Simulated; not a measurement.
Charge transition levels of Ta started on an Al site in wurtzite AlN

Supercell of 96 atoms (a = 9.341 Å, b = 10.787 Å, c = 9.967 Å, α = 90.00°, β = 90.00°, γ = 90.00°), the single k point (¼, ¼, ¼) without its symmetry partners, the program with PAW and plane waves, without spin–orbit coupling. Each charge state was relaxed with PBEsol; other functionals are single points on PBEsol atoms; where several starts ran, each row takes the lowest. The valence top and gap of the host come from its small cell on a dense mesh, with the band extrema sought between the mesh points, lined up by the mean potential. Energies hold the monopole and alignment terms (assumed dielectric constant 8.5) and put the Fermi level at the host's valence top.

PBEsol (host gap 4.09 eV):

```
charge  energy less that of q = +2 (eV)  moment (μB)  nearest atoms to the placed atom or the middle of the vacant sites (Å)
    +2                            0.000  0 (no spin)                                          N 1.94, N 1.94, N 1.94, N 1.95
    +1                            2.659          1.0                                          N 1.95, N 1.98, N 2.02, N 2.07
     0                            5.918          2.0                                          N 2.02, N 2.02, N 2.03, N 2.20
   −1*                           10.183          1.0                                          N 2.03, N 2.04, N 2.09, N 2.28
```

**Question.** Where do the PBEsol transition levels lie? A level (q/q′) is [E(q′) − E(q)]/(q − q′).

**Answer.** Among the charges computed, from the valence top: (+2/+1) at 2.66 eV; (+1/0) at 3.26 eV; (0/−1) at 4.26 eV (with a starred state), above the gap.

HSE06 (host gap 5.54 eV):

```tsv
charge	energy less that of q = +2 (eV)	moment (μB)	nearest atoms to the placed atom or the middle of the vacant sites (Å)
+2	0.000	0 (no spin)	N 1.94, N 1.94, N 1.94, N 1.95
+1	3.361	1.0	N 1.95, N 1.98, N 2.02, N 2.07
0	7.445	2.0	N 2.02, N 2.02, N 2.03, N 2.20
−1	12.725	3.0	N 1.94, N 2.15, N 2.16, N 2.16
```

**Question.** Where do the HSE06 transition levels lie? A level (q/q′) is [E(q′) − E(q)]/(q − q′).

**Answer.** Among the charges computed, from the valence top: (+2/+1) at 3.36 eV; (+1/0) at 4.08 eV; (0/−1) at 5.28 eV.

**Question.** By HSE06 the formation energies against the elements at the valence top are -2.95 eV (q = +2), 0.42 eV (q = +1), 4.50 eV (q = 0), 9.78 eV (q = −1). Which of these states is stable with the Fermi level 4.16 eV above the valence top?

**Answer.** E(q) + q·E_F gives 5.37 eV (q = +2), 4.58 eV (q = +1), 4.50 eV (q = 0), 5.62 eV (q = −1), so q = 0.

* the charge sits partly or wholly in a band of the host, so this cell can't place a level with this state, and a match or miss with it says little.

A level within a few tenths of an eV of an edge may be shallow, or near the edge only because that functional's gap is too small. A cell of this size at one k point can't place a shallow carrier.

Semilocal functionals tend to spread a hole or an electron that a hybrid traps, and a hybrid on PBEsol atoms lacks the distortion that traps it.

Each state relaxed from few starts and may have missed a lower structure; the structure can change with the charge, also beyond the atoms listed.

The alignment term reaches 0.36 eV here, and the levels are uncertain by a good part of that.

By PBEsol the host's top filled band at this k point lies 0.20 eV below the valence top and its lowest empty band 0.77 eV above the conduction edge. A charge in those bands shifts the levels by as much, and the point-charge term doesn't apply to it.

A level outside the gap means that one of its two charge states isn't stable for a Fermi level in the gap, in this cell.

Ta brings two more valence electrons than the Al it replaces, so it acts as a deep double donor: both functionals put (+2/+1) and (+1/0) in the upper half of the gap, well away from the conduction edge. The +2 state corresponds formally to d⁰ Ta(V), and the moments of 1.0 and 2.0 μB for +1 and neutral fit one and two parallel d electrons. These electrons probably occupy Ta 5d orbitals with Ta–N antibonding character, which, with the larger radius of reduced Ta, would explain why the listed Ta–N distances lengthen on average from +2 to neutral. Ta should therefore compensate acceptors rather than supply free electrons at room temperature.

The HSE06 moment of 3.0 μB at −1 suggests a third d electron, but the (0/−1) level lies too near the conduction edge to establish Ta as a deep electron trap in n-type material. Formation energies against the elements don't settle the solubility either, since tantalum nitrides may limit how much Ta can be incorporated.

Wall time of the runs, where recorded: PBEsol single point (3 runs), 0.7 to 31 s each on 7 to 8 threads, plus one NVIDIA GB300 GPU for one of the runs; PBEsol relaxation (4 runs, 96 atoms), 3.7 to 21 s each on one NVIDIA GB200 GPU, with 8 threads; HSE06 single point (8 runs), 11 s to 5.6 min each on 7 to 8 threads, plus one NVIDIA GB200 or GB300 GPU for 6 of the runs. They ran on 7 to 8 threads of Arm Neoverse V2 (where recorded), plus one NVIDIA GB200 or GB300 GPU for 11 of the runs. The times give a sense of scale, and aren't a controlled comparison. Some machines were shared, so the times are rough. The program was a development build.
